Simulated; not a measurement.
An input:

```yaml
crystal:
  lattice:
    - [4.5502851155, 0.0, 0.0]
    - [0.0, 4.5502851155, 0.0]
    - [0.0, 0.0, 4.5502851155]
  atoms:
    - { symbol: Fe, position: [0.0, 0.0, 0.0] }
    - { symbol: Fe, position: [0.5, 0.5, 0.5] }
    - { symbol: Fe, position: [0.25, 0.0, 0.5] }
    - { symbol: Fe, position: [0.75, 0.0, 0.5] }
    - { symbol: Fe, position: [0.5, 0.25, 0.0] }
    - { symbol: Fe, position: [0.5, 0.75, 0.0] }
    - { symbol: Fe, position: [0.0, 0.5, 0.25] }
    - { symbol: Fe, position: [0.0, 0.5, 0.75] }
hamiltonian:
  xc: r2scan
  pseudopotentials:
    kind: paw
    paw:
      Fe: "pseudopotentials/Fe.paw"
basis:
  ecutwfc: 500
  fft_grid_basis: typed
kpoints:
  mp_grid: { grid: [6, 6, 6], shift: [0, 0, 0] }
magnetization:
  spin_polarized: false
scf:
  occupations: { method: fermi_dirac, width: 0.1 }
relax:
  max_steps: 60
  f_tol: 0.01
  cell: {}
```

Output

```
Engine: dft, x86_64-unknown-linux-gnu
Pseudopotentials: kind: paw
Pseudopotential: Fe, paw, valence charge 16, recommended cutoff 500 eV (meta_gga) 
Functional definition: r2SCAN
  parameter k0 = 0.174
  parameter k1 = 0.065
  parameter a1 = 4.9479
  exchange = r2scan_x(k0 = k0, k1 = k1, a1 = a1)
  correlation = r2scan_c
Crystal: 8 atoms, lattice volume = 94.214 Å³
Basis set: ecut = 500 eV, 2373 PW (Γ), exchange–correlation on 144×144×144 points (64 copies of the dense FFT grid, shifted against one another)
Bands: 77, of which v1, the nominal top of the filled ones, is band 64 counted from 1 (63 counted from 0)
Symmetry: 48 space group operations
Space group: Pm-3n (ITA 223), of the structure as read, at distance tolerance 4.6e-5 Å
k-points: 20 of 216
Non-local potential: Fe, projectors of the file, l = 0: 3, l = 1: 2, l = 2: 3, l = 3: 1
PAW form: soft (Blöchl's): semilocal exchange-correlation on the pseudo side does not see the compensation charge
PAW frozen core: Fe, regenerated for the run's functional (the file was generated under x = pbe(κ = 0.804, μ = 0.2195149727645171), c = pbe(β = 0.06672455060314922))
PAW one-centre angular grid: Fe, 590 points (default); XC on 160 Gauss nodes
Initial density: superposition of atomic densities (neutral atoms: chi_scale 0, normalization atom), corrected by the library's trained network
Initial wavefunctions: pseudopotential atomic-orbital guess
Functional: x = r2scan, c = r2scan; τ floored in thin density (d = 2e-4 eV/Å³)
SCF iter   1: F=—  HF=-35878.368222 eV  |F-HF|=—  |Δ(HF+E_count)|=         —  Δρ=1.32e-2  dr2=7.70e-2  dr2_τ=2.12e-1  ethr=1.77e-3  ⟨swp⟩=4.5  Hψ=4399  notcnv=0
SCF iter   2: F=—  HF=-35878.747261 eV  |F-HF|=—  |Δ(HF+E_count)|=   3.79e-1  Δρ=5.26e-2  dr2=2.70e0  dr2_τ=3.24e-2  ethr=6.02e-5  ⟨swp⟩=2.0  Hψ=3309  notcnv=0
SCF iter   3: F=—  HF=-35878.757802 eV  |F-HF|=—  |Δ(HF+E_count)|=   1.05e-2  Δρ=5.55e-2  dr2=3.03e0  dr2_τ=3.37e-2  ethr=6.02e-5  ⟨swp⟩=2.0  Hψ=2876  notcnv=0
SCF iter   4: F=—  HF=-35878.711885 eV  |F-HF|=—  |Δ(HF+E_count)|=   4.59e-2  Δρ=3.75e-2  dr2=1.37e0  dr2_τ=1.95e-2  ethr=6.02e-5  ⟨swp⟩=2.0  Hψ=1916  notcnv=0
SCF iter   5: F=—  HF=-35878.681498 eV  |F-HF|=—  |Δ(HF+E_count)|=   3.04e-2  Δρ=8.51e-3  dr2=5.54e-2  dr2_τ=1.61e-3  ethr=6.02e-5  ⟨swp⟩=2.0  Hψ=2102  notcnv=0
SCF iter   6: F=—  HF=-35878.681769 eV  |F-HF|=—  |Δ(HF+E_count)|=   2.71e-4  Δρ=1.97e-3  dr2=2.42e-3  dr2_τ=3.44e-5  ethr=4.33e-5  ⟨swp⟩=1.1  Hψ=1577  notcnv=0
SCF iter   7: F=—  HF=-35878.681840 eV  |F-HF|=—  |Δ(HF+E_count)|=   7.14e-5  Δρ=9.36e-4  dr2=4.27e-4  dr2_τ=1.19e-5  ethr=1.89e-6  ⟨swp⟩=2.0  Hψ=2193  notcnv=0
...
SCF iter   6: F=—  HF=-35880.181689 eV  |F-HF|=—  |Δ(HF+E_count)|=  2.55e-10  Δρ=4.41e-7  dr2=1.55e-10  dr2_τ=3.13e-12  ethr=1.00e-12  ⟨swp⟩=2.2  Hψ=1924  notcnv=0
SCF iter   7: F=-35880.181689 eV  HF=-35880.181689 eV  |F-HF|=0.00e0  |Δ(HF+E_count)|=    0.00e0  Δρ=6.94e-8  dr2=2.16e-12  dr2_τ=7.91e-14  ethr=1.00e-12  ⟨swp⟩=4.5  Hψ=5597  notcnv=0
SCF 8 converged in 7 iterations: F = -35880.181689 eV  dr2 = 2.16e-12
relax step   8: F+E_penalty+E_count = -35880.18168912 eV  Δ(F+E_penalty+E_count) = +6.711e-5 eV  max|allowed force component| = 7.483e-17 eV/Å  Δτ_max = 0.0000 Å  P = -0.002 GPa  Ω = 81.120 Å³  stress off target by 1.57e-3 GPa  SCF on the basis re-selected at this cell (its energy is not comparable with the rows above)  (7 SCF iters)
basis re-selected at this cell: Δ(F+E_penalty+E_count) = +6.711e-5 eV, ΔP = -0.001 GPa vs the last step (what re-selecting the basis moved, of the pressure what is left beyond the Pulay correction that the steps carried, after the strain that the cell walked since its last selection, with what the two solves' SCF thresholds leave and, on support functions, any second-order correction that the steps lacked; it is no measure of the basis error at this ecutwfc). This SCF's stress stands 1.57e-3 GPa from its target on what of the cell is left free (relax.cell.stress_tol is 5.00e-2 GPa) and its largest allowed force component is 7.48e-17 eV/Å (relax.f_tol is 1.00e-2 eV/Å): within both
SCF converged after 7 iterations
Free energy (F): -35880.181689 eV
Harris-Foulkes:  -35880.181689 eV  (|F-HF|=0.00e0)
Internal energy: -35879.632913 eV  (E = F + TS)
E sigma→0 (E₀):  -35879.907301 eV
Entropy (-TS):   -0.548776 eV (-68.597 meV/atom)
Fermi energy:    21.188999 eV
--- Per-component energies (eV) ---
  E_band       = -1565.082252
  E_kinetic    = 2846.232749
  E_local      = -15459.729841  (includes V_loc(G=0)·N_el)
  E_nonlocal   = 1731.884342
  E_hartree    = 6557.328014
  E_xc         = -919.077370
  E_vxc        = -1365.815131  (∫ρ·V_xc dr)
  E_paw        = -11002.224556  (= ΣΔE_a)
  E_vpaw       = -2531.130017  (= ΣTr[D̂ρ^β])
  E_aug_tail   = 0.002355  (compensation charges beyond the density's cutoff)
  E_vtau       = 98.817184  (kinetic-family band-sum trace: ∫τ·v_τ [+ j·A + Jᵃ·Aᵃ] dr)
  E_ewald      = -19631.732807
  E_core_change = -2.315799  (= ΣΔE_core)
  E_smearing   = -0.548776  (= −TS)
  E_closure    = -0.000000  (closes the sum)
  Σ components = -35880.181689   (vs F -35880.181689, Δ=0.00e0)
--- Forces (eV/Å), atoms counted from 1 ---
  atom   1  Fe     0.00000000     0.00000000     0.00000000
  atom   2  Fe    -0.00000000    -0.00000000     0.00000000
  atom   3  Fe    -0.00000000    -0.00000000     0.00000000
  atom   4  Fe     0.00000000     0.00000000    -0.00000000
  atom   5  Fe     0.00000000    -0.00000000    -0.00000000
  atom   6  Fe    -0.00000000     0.00000000     0.00000000
  atom   7  Fe     0.00000000    -0.00000000     0.00000000
  atom   8  Fe    -0.00000000     0.00000000     0.00000000
  max |Σ_I F_I| component: 3.05e-17 eV/Å
--- Stress (GPa, compression-positive) ---
       -0.001569      -0.000000      -0.000000
       -0.000000      -0.001569      -0.000000
       -0.000000      -0.000000      -0.001569
  P = ⅓ Tr σ = -0.0016 GPa (-0.016 kbar)
--- Relaxed structure (6 steps of the walk, 6 accepted, 2 SCFs on fresh bases) ---
  F+E_penalty+E_count = -35880.18168912 eV   max|allowed force component| = 7.483e-17 eV/Å   (the final SCF, on the basis selected at the relaxed cell)
  cell:  # Å, volume = 81.1199 Å³
    - [4.328882692618224, -1.6209910365259234e-33, -1.3481509610710653e-33]
    - [-1.6209910365259234e-33, 4.328882692618224, 1.3040150665121908e-34]
    - [-8.345696425678021e-34, 1.3040150665121908e-34, 4.328882692618224]
  atoms:
    - { symbol: Fe, position: [5.240051294996545e-34, -5.949437059937411e-34, 3.4623674237366257e-35] }
    - { symbol: Fe, position: [0.5, 0.5, 0.5] }
    - { symbol: Fe, position: [0.25, -2.7076870590920835e-35, 0.5] }
    - { symbol: Fe, position: [0.7500000000000001, 1.7220559028025522e-34, 0.5] }
    - { symbol: Fe, position: [0.5, 0.25, 8.929408385689246e-35] }
    - { symbol: Fe, position: [0.5, 0.7500000000000001, 8.664874145594763e-35] }
    - { symbol: Fe, position: [-8.455106759894837e-34, 0.5, 0.25] }
    - { symbol: Fe, position: [-9.610239608307407e-34, 0.5, 0.7500000000000001] }
```

The r2SCAN relaxation behind this (8 atoms in its input) took 2 min (wall time) on 2 threads (processor not recorded). The program was a development build.
